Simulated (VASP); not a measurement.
# LuP in VASP: one cell, several levels of theory

Aim: gap, levels, forces and stress of LuP built on the zincblende prototype at fixed geometry. Runs: PBE, r2SCAN. The results are then set beside those of the unnamed code for the same cell. This is a trial cell built on a prototype, not taken from a measured structure, and it needn't be the compound's ground state.

Program: VASP 6.6.1. PAW datasets, plane waves. Note: simulated data, non-magnetic, for a generated structure that need not be the stable one.

### 1 The structure to begin with

The cell comes from an earlier relaxation with r2SCAN in another program.

It is cubic, F-43m (No. 216); conventional cell a = 6.137 Å, 28.90 Å³ an atom. Lu has 4 P at 2.66 Å; P has 4 Lu at 2.66 Å.

Coordinates:

```
CELL_PARAMETERS angstrom
0.00000 3.06875 3.06875
3.06875 0.00000 3.06875
3.06875 3.06875 0.00000
ATOMIC_POSITIONS crystal
Lu 0.00000 0.00000 0.00000
P 0.25000 0.25000 0.25000
```

### 2 PBE at this geometry

Contents of INCAR:

```
ENCUT = 520.000000
SIGMA = 0.020000
EDIFF = 1.00e-07
GGA = PE
PREC = Accurate
IBRION = -1
ISIF = 2
ISMEAR = -1
NBANDS = 14
NELM = 120
NSW = 0
LASPH = .TRUE.
LCHARG = .FALSE.
LWAVE = .FALSE.
LREAL = .FALSE.
```

Contents of KPOINTS:

```
KPOINTS created by Atomic Simulation Environment
0
Gamma
8 8 8
0 0 0
```

Contents of KPOINTS_OPT:

```
special points
6
Reciprocal
0.0000000000 0.0000000000 0.0000000000 1
-0.5000000000 -0.5000000000 0.0000000000 1
-0.3750000000 -0.3750000000 0.2500000000 1
-0.3750000000 0.0000000000 0.3750000000 1
0.0000000000 0.0000000000 0.5000000000 1
-0.5000000000 -0.2500000000 0.2500000000 1
```

Contents of POSCAR:

```
Lu P
 1.0000000000000000
     0.0000000000000000    3.0687482069316721    3.0687482069316721
     3.0687482069316721    0.0000000000000000    3.0687482069316721
     3.0687482069316721    3.0687482069316721    0.0000000000000000
 Lu  P
   1   1
Cartesian
  0.0000000000000000  0.0000000000000000 -0.0000000000000000
  1.5343741034658360  1.5343741034658360  1.5343741034658360
```

Potentials: the recommended PBE PAW datasets, 14 valence electrons in the neutral cell.

On the command line:

```sh
mpirun -np 1 vasp_std
```

Standard output, without the iteration lines:

```text
POSCAR found type information on POSCAR LuP
 POSCAR found :  2 types and       2 ions
 LDA part: xc-table for (Slater+PW92), standard interpolation
 POSCAR, INCAR and KPOINTS ok, starting setup
 FFT: planning ... GRIDC
 FFT: planning ... GRID_SOFT
 FFT: planning ... GRID
 WAVECAR not read
 entering main loop
 Start KPOINTS_OPT (optional k-point list driver)
k-point batch [1-6\6]
```

OSZICAR:

```text
N       E                     dE             d eps       ncg     rms          rms(c)
DAV:   1     0.415265240374E+02    0.41527E+02   -0.62323E+03  1218   0.985E+02
DAV:   2    -0.105899803263E+02   -0.52117E+02   -0.48641E+02  1396   0.371E+02
DAV:   3    -0.128735893334E+02   -0.22836E+01   -0.22738E+01  1302   0.508E+01
DAV:   4    -0.128961602769E+02   -0.22571E-01   -0.22561E-01  1140   0.376E+00
DAV:   5    -0.128966672205E+02   -0.50694E-03   -0.50677E-03  1216   0.535E-01    0.207E+01
DAV:   6    -0.119831476082E+02    0.91352E+00   -0.16444E+00  1368   0.125E+01    0.136E+01
DAV:   7    -0.119622175391E+02    0.20930E-01   -0.47750E-01  1402   0.695E+00    0.455E+00
DAV:   8    -0.119572103332E+02    0.50072E-02   -0.61977E-02  1430   0.282E+00    0.240E-01
DAV:   9    -0.119570007745E+02    0.20956E-03   -0.38205E-03  1406   0.611E-01    0.127E-01
DAV:  10    -0.119573171685E+02   -0.31639E-03   -0.52340E-04  1338   0.136E-01    0.116E-01
DAV:  11    -0.119573416762E+02   -0.24508E-04   -0.16822E-04  1282   0.153E-01    0.230E-02
DAV:  12    -0.119573458486E+02   -0.41723E-05   -0.13222E-05  1100   0.240E-02    0.923E-03
DAV:  13    -0.119573464097E+02   -0.56110E-06   -0.10393E-06  1350   0.958E-03    0.116E-03
DAV:  14    -0.119573463196E+02    0.90023E-07   -0.21787E-08   718   0.261E-03
   1 F= -.11957346E+02 E0= -.11957346E+02  d E =-.412422E-12
       N       E                     dE             ncg
DAV:   1    -0.772222601335E+02   -0.28728E+04      252
DAV:   2    -0.370412573169E+03   -0.29319E+03      282
DAV:   3    -0.381739547657E+03   -0.11327E+02      252
DAV:   4    -0.381846520982E+03   -0.10697E+00      252
DAV:   5    -0.381849462854E+03   -0.29419E-02      228
DAV:   6    -0.381849601338E+03   -0.13848E-03      268
DAV:   7    -0.381849602727E+03   -0.13890E-05      236
DAV:   8    -0.381849602747E+03   -0.19646E-07      176
```

The lines after F= are the extra pass for the points of KPOINTS_OPT, at fixed density; their E is not a total energy.

Parts of OUTCAR:

```text
k-points           NKPTS =     29   k-points in BZ     NKDIM =     29   number of bands    NBANDS=     14

   NELECT =      14.0000    total number of electrons

   dimension x,y,z NGX =    32 NGY =   32 NGZ =   32
   dimension x,y,z NGXF=    64 NGYF=   64 NGZF=   64

  energy-cutoff  :      520.00
  volume of cell :       57.80
      direct lattice vectors                 reciprocal lattice vectors
     0.000000000  3.068748207  3.068748207    -0.162932885  0.162932885  0.162932885
     3.068748207  0.000000000  3.068748207     0.162932885 -0.162932885  0.162932885
     3.068748207  3.068748207  0.000000000     0.162932885  0.162932885 -0.162932885

 k-points in reciprocal lattice and weights: KPOINTS created by Atomic Simulation Env
   0.00000000  0.00000000  0.00000000       0.002
   0.12500000  0.00000000  0.00000000       0.016
   0.25000000  0.00000000  0.00000000       0.016
   0.37500000  0.00000000  0.00000000       0.016
   0.50000000  0.00000000  0.00000000       0.008
   0.12500000  0.12500000  0.00000000       0.012
   0.25000000  0.12500000  0.00000000       0.047
   0.37500000  0.12500000  0.00000000       0.047
[... 21 more k-points ...]

 E-fermi :   1.8179

 k-point     1 :       0.0000    0.0000    0.0000
  band No.  band energies     occupation
      1     -24.3038      2.00000
      2     -24.3038      2.00000
      3     -24.3038      2.00000
      4      -7.5777      2.00000
      5       0.6056      2.00000
      6       0.6056      2.00000
      7       0.6056      2.00000
      8       4.3617      0.00000
      9       5.2130      0.00000
     10       5.2130      0.00000
     11       8.9049      0.00000
     12       8.9049      0.00000
     13       8.9049      0.00000
     14      10.7419      0.00000

 k-point     2 :       0.1250    0.0000    0.0000
  band No.  band energies     occupation
      1     -24.3125      2.00000
      2     -24.3050      2.00000
      3     -24.3050      2.00000
      4      -7.4638      2.00000
      5       0.2679      2.00000
      6       0.6603      2.00000
      7       0.6603      2.00000
      8       4.9655      0.00000
      9       5.0989      0.00000
     10       5.0989      0.00000
     11       8.4435      0.00000
     12       9.1550      0.00000
     13       9.1550      0.00000
     14       9.8173      0.00000

 k-point     3 :       0.2500    0.0000    0.0000
  band No.  band energies     occupation
      1     -24.3336      2.00000
      2     -24.3081      2.00000
      3     -24.3081      2.00000
      4      -7.1759      2.00000
      5      -0.2967      2.00000
      6       0.7786      2.00000
      7       0.7786      2.00000
      8       5.0242      0.00000
      9       5.0242      0.00000
     10       5.9410      0.00000
     11       7.3401      0.00000
     12       8.8091      0.00000
     13       8.8091      0.00000
     14       9.0607      0.00000

 k-point     4 :       0.3750    0.0000    0.0000
  band No.  band energies     occupation
      1     -24.3545      2.00000
      2     -24.3112      2.00000
      3     -24.3112      2.00000
      4      -6.8674      2.00000
      5      -0.6764      2.00000
      6       0.8712      2.00000
      7       0.8712      2.00000
      8       5.2863      0.00000
      9       5.2863      0.00000
     10       5.4779      0.00000
     11       6.9236      0.00000
     12       7.7554      0.00000
     13       7.7554      0.00000
     14      10.0639      0.00000

 k-point     5 :       0.5000    0.0000    0.0000
  band No.  band energies     occupation
      1     -24.3631      2.00000
      2     -24.3125      2.00000
      3     -24.3125      2.00000
      4      -6.7328      2.00000
      5      -0.7965      2.00000
      6       0.9004      2.00000
      7       0.9004      2.00000
      8       5.0242      0.00000
      9       5.6255      0.00000
     10       5.6255      0.00000
     11       6.8414      0.00000
     12       7.0954      0.00000
     13       7.0954      0.00000
     14      11.3802      0.00000

 k-point     6 :       0.1250    0.1250    0.0000
  band No.  band energies     occupation
      1     -24.3127      2.00000
      2     -24.3069      2.00000
      3     -24.3069      2.00000
      4      -7.4256      2.00000
      5       0.1699      2.00000
      6       0.6842      2.00000
      7       0.6842      2.00000
      8       4.6949      0.00000
      9       5.2131      0.00000
     10       5.3695      0.00000
     11       8.7669      0.00000
     12       8.7669      0.00000
     13       9.2259      0.00000
     14       9.4641      0.00000

 k-point     7 :       0.2500    0.1250    0.0000
  band No.  band energies     occupation
      1     -24.3283      2.00000
      2     -24.3103      2.00000
      3     -24.3096      2.00000
      4      -7.1945      2.00000
      5      -0.2553      2.00000
      6       0.7601      2.00000
      7       0.7935      2.00000
      8       4.4026      0.00000
      9       5.4655      0.00000
     10       6.1336      0.00000
     11       7.5387      0.00000
     12       8.3900      0.00000
     13       8.9457      0.00000
     14       9.7671      0.00000

 k-point     8 :       0.3750    0.1250    0.0000
  band No.  band energies     occupation
      1     -24.3481      2.00000
      2     -24.3138      2.00000
      3     -24.3134      2.00000
      4      -6.8893      2.00000
      5      -0.5873      2.00000
      6       0.7643      2.00000
      7       0.9048      2.00000
      8       4.4910      0.00000
      9       5.6505      0.00000
     10       5.6645      0.00000
     11       7.3637      0.00000
     12       7.5675      0.00000
     13       8.5804      0.00000
     14       9.8850      0.00000

 k-point     9 :       0.5000    0.1250    0.0000
  band No.  band energies     occupation
      1     -24.3599      2.00000
      2     -24.3175      2.00000
      3     -24.3143      2.00000
      4      -6.6924      2.00000
      5      -0.6993      2.00000
      6       0.6970      2.00000
      7       0.9597      2.00000
      8       4.6244      0.00000
      9       5.2938      0.00000
     10       5.6689      0.00000
     11       7.1532      0.00000
     12       7.3553      0.00000
     13       7.7618      0.00000
     14      11.3040      0.00000

[... the tables of k-points 10 to 29 left out ...]

  Total        0.2613384      0.2613384      0.2613384      0.0000000      0.0000000      0.0000000
  in kB        7.2443611      7.2443611      7.2443611      0.0000000      0.0000000      0.0000000
  external PRESSURE =       7.2443611 kB  Pullay stress =       0.0000000 kB

 POSITION                                       TOTAL-FORCE (eV/Angst)
 -----------------------------------------------------------------------------------
      0.00000      0.00000      0.00000        -0.000000     -0.000000      0.000000
      1.53437      1.53437      1.53437         0.000000      0.000000     -0.000000
 -----------------------------------------------------------------------------------
    total drift:                               -0.000000     -0.000000     -0.000000

  FREE ENERGIE OF THE ION-ELECTRON SYSTEM (eV)
  ---------------------------------------------------
  free  energy   TOTEN  =       -11.9573463196 eV

  energy  without entropy=      -11.9573463196  energy(sigma->0) =      -11.95734632
```

Hardware: 1 MPI rank of Intel Xeon Platinum 8488C, shared host.

The levels at the points of KPOINTS_OPT are read from vasprun.xml.

Levels at the named points, in eV from the top of band v (v: the last filled band by count, c: the next):

```
point    v−1      v     c   c+1
    Γ  -0.72  -0.72  3.03  3.88
    X   0.00   0.00  1.70  3.32
    U  -0.86  -0.11  1.99  3.80
    K  -0.86  -0.11  1.99  3.80
    L  -0.43  -0.43  3.70  4.30
    W  -1.35  -0.09  1.86  3.67
```

The PBE gap is 1.70 eV, direct at X. The pressure is 0.72 GPa; the forces vanish within 0.01 eV/Å.

(Continued in part 2 of 2.)

Wall time of the runs with 2 atoms in the input: PBE single point, 25 s; r2SCAN single point, 70 s. They ran on one MPI rank of Intel Xeon Platinum 8488C. The times give a sense of scale, and aren't a controlled comparison. The machines were shared, so the times are rough.
